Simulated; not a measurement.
Ge started on a Si site in chalcopyrite ZnSiP2, 64 atoms, charge 0

All numbers come from an electronic-structure code (PAW, plane waves, no spin–orbit coupling) at the single k point (¼, ¼, ¼) without its symmetry partners. The atoms were relaxed with PBEsol in a fixed cell; other functionals are single points on those atoms unless said otherwise. The valence top and gap of the host come from the perfect supercell at Γ, which can miss a band edge that doesn't fold there, PBEsol gap 1.13 eV, HSE06 gap 1.97 eV, r²SCAN gap 1.50 eV.

Cell: a = 10.705 Å, b = 10.705 Å, c = 10.445 Å, α = 90.00°, β = 90.00°, γ = 90.00°.

Nearest atoms after relaxation, from the placed atom (for vacancies from the middle of the vacant sites): P at 2.32 Å, P at 2.32 Å, P at 2.32 Å, P at 2.32 Å.

Chemical potentials μ are those of reference phases of the elements at zero temperature by the same functional (the usual solids, diamond for C, grey Sn, and the molecules H2, N2, O2, F2, Cl2, Br2 and S8).

```csv
functional,E(defect) − E(host) − Σ nμ + q·E_VBM (eV),monopole (eV),alignment (eV),formation energy at E_F = VBM (eV),moment (μB),"wall time, shared host"
PBEsol,0.43,0.00,0.00,0.43,0 (no spin),23 s (relaxation)
```

(1) Estimate the formation energy and moment that HSE06 gives on these atoms.

HSE06 one-electron levels near the gap (the ten most localised at most), from the host's valence top:

| level (eV) | spin | filling | atoms sharing it | element of the atom with most weight |
| --- | --- | --- | --- | --- |
| -0.22 | both | 2.00 | 52.0 | spread |

r²SCAN one-electron levels near the gap (the ten most localised at most), from the host's valence top:

| level (eV) | spin | filling | atoms sharing it | element of the atom with most weight |
| --- | --- | --- | --- | --- |
| -0.23 | both | 2.00 | 52.8 | spread |

All elements are taken at their own reference at once; growth conditions shift these energies, within the limits that competing phases set.

One k point and a cell of this size can leave errors of several tenths of an eV in such numbers.

Results:

(1) 0.50 eV at E_F = VBM, moment 0 (no spin). r²SCAN gives 0.49 eV.

Time and hardware: 22 timed runs behind this (inputs of 2 to 64 atoms) took 1.5 s to 16 min of wall time each (median 6.2 s), on 2 to 8 threads of Arm Neoverse V2 (where recorded), plus one NVIDIA GB200 or GB300 GPU for 13 of the runs. Among them: r2SCAN single point (7 runs), 1.6 to 56 s each on 2 to 8 threads, plus one NVIDIA GB200 or GB300 GPU for 4 of the runs; HSE06 single point (7 runs), 7 s to 16 min each on 2 to 8 threads, plus one NVIDIA GB200 or GB300 GPU for 4 of the runs. This isn't a like-for-like benchmark. Some machines were shared, and the program was a development build.
